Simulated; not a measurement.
The calculation used DFT PBE, scalar-relativistic, plane waves, PAW. All cells share a 420 eV cutoff and Γ-centred k meshes spaced at most about 0.3 Å⁻¹ (about 0.25 or finer for metals, 2π included). No spin polarisation.

Temperature and zero-point effects are left out.

Compare these two cells of Ta3B2N, each relaxed at this level.

1. Space group P4/mmm (No. 123), tetragonal, a = 3.020 Å, c = 8.708 Å. Ta on a site of symmetry 4mm has 1 N at 1.97 Å, 1 B at 2.38 Å, 4 B at 2.91 Å and 8 Ta at 3.02–3.20 Å; Ta on a site of symmetry 4/mmm has 4 B at 2.14 Å and 12 Ta at 3.02–3.20 Å; around B on its first site lie 4 Ta at 2.14 Å and 2 Ta at 2.38 Å; around B on its second site lie 4 N at 2.14 Å; around N lie 2 Ta at 1.97 Å and 4 B at 2.14 Å.

2. Space group P6/mmm (No. 191), hexagonal, a = 5.525 Å, c = 3.296 Å. Ta is surrounded by 4 B at 2.29 Å, 4 Ta at 2.76 Å and 2 N at 2.76 Å; B has 6 Ta at 2.29 Å; around N lie 6 Ta at 2.76 Å.

Question: Which would you expect to be lower, and how large is the difference?

Answer: Cell 1 is lower, by 216 meV/atom. Cell 1 has space group P4/mmm (No. 123), 13.2 Å³/atom and no gap on its mesh; cell 2 has space group P6/mmm (No. 191), 14.5 Å³/atom and no gap. Counting B or N atoms around Ta (for each partner element, those within 1.25 times its shortest distance or 1.15 times the sum of covalent radii, where it is the nearest in units of that sum or under 1.3; a plus sign parts groups by distance over the sum of covalent radii; a slash parts the counts of unlike sites), cell 1 has Ta 4/1+1+4 and cell 2 has Ta 4+2. The denser one is the lower, and pressure would at first widen the difference. Even the lower one lies +0.35 eV/atom against the reference forms of the elements (uncorrected), so neither is stable at this level. Both come from invented guesses. The lowest form computed isn't among them: it has space group R-3m (No. 166), 12.3 Å³/atom and lies 0.47 eV/atom below the best shown.

Spin–orbit coupling, which can matter for Ta, is left out. Cells relaxed within their symmetry can be saddle points. Some structure types and database cells were kept out of the candidates from the start, so a known form may be missing.
